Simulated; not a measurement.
This log comes from an electronic-structure code, run on a free-standing honeycomb monolayer of MgS. The starting cell comes from a relaxation with PBE.

Structure:
```cif
data_structure
_symmetry_space_group_name_H-M 'P 1'
_symmetry_Int_Tables_number 1
_cell_length_a 4.0986
_cell_length_b 4.0986
_cell_length_c 24.6000
_cell_angle_alpha 90.000
_cell_angle_beta 90.000
_cell_angle_gamma 120.000
_cell_volume 357.88
loop_
_atom_site_label
_atom_site_type_symbol
_atom_site_fract_x
_atom_site_fract_y
_atom_site_fract_z
_atom_site_occupancy
Mg1 Mg 0.33333 0.66667 0.33340 1
S1 S 0.66667 0.33333 0.33327 1
```
Two periodic directions, a and b.

The output, standing remarks left out:
```
Functional definition: PBEsol
Crystal: 2 atoms, lattice volume = 357.881 Å³
Basis set: ecut = 420 eV, 6947 PW (Γ)
Bands: 12, of which v1, the nominal top of the filled ones, is band 8 counted from 1 (7 counted from 0)
Symmetry: 6 space group operations
Space group: P3m1 (ITA 156)
k-points: 7 of 36 (time reversal used)
preconditioner: auto → none  [insulator: Δε(μ)=3.296 eV  σ=0.020 eV  ℏωp=5.6 eV]
relax step 1: F+E_penalty+E_count = -2798.99767993 eV  max|allowed force component| = 3.539e-3 eV/Å  Δτ_max = 0.0000 Å  P = -0.419 N/m  Ω = 357.881 Å³
relax step 2: F+E_penalty+E_count = -2798.99929169 eV  max|allowed force component| = 2.275e-3 eV/Å  Δτ_max = 0.0006 Å  P = -0.220 N/m  Ω = 355.909 Å³
relax step 3: F+E_penalty+E_count = -2798.99989776 eV  max|allowed force component| = 5.255e-4 eV/Å  Δτ_max = 0.0008 Å  P = +0.006 N/m  Ω = 353.733 Å³
relax step 4: F+E_penalty+E_count = -2798.99988657 eV  max|allowed force component| = 5.454e-4 eV/Å  Δτ_max = 0.0000 Å  P = +0.006 N/m  Ω = 353.733 Å³  (SCF on a basis re-selected at this cell)
Free energy (F): -2798.999887 eV
Fermi energy:    -4.165113 eV
--- 2D stress c σ (N/m, compression-positive) ---
        0.005686       0.000000       0.000000
        0.000000       0.005686       0.000000
        0.000000       0.000000       0.000000
  P = ½ c Tr σ = 0.0057 N/m
--- Relaxed structure (3 steps of the walk, 3 accepted, 1 SCFs on fresh bases) ---
  F+E_penalty+E_count = -2798.99988657 eV   max|allowed force component| = 5.454e-4 eV/Å
  cell:  # Å, volume = 353.7327 Å³
    - [4.074786, 0.000000, 0.000000]
    - [-2.037393, 3.528868, 0.000000]
    - [0.000000, 0.000000, 24.600000]
  atoms:
    - { symbol: Mg, position: [0.333333, 0.666667, 0.333344] }
    - { symbol: S, position: [0.666667, 0.333333, 0.333323] }
```

Question: Which of these blocks stood in the input: relax, gw, phonons, dielectric, magnetization (spin_orbit)?

Answer: relax. The relax steps with a changing cell volume need the relax block with cell.

Question: Which k mesh was typed?

Answer: 6×6×1, Γ-centred.

Question: How were the bands filled?

Answer: With smearing of width σ = 0.02 eV (Fermi-Dirac in this run).

Wall time 20 s on 1 × NVIDIA H100 80GB HBM3 with 2 threads of AMD EPYC 7R13 Processor (Zen 3), on a shared host, load about 3.4 per core; peak host memory 1.3 GiB.

Spin-unpolarised throughout. Whether this structure exists isn't addressed.
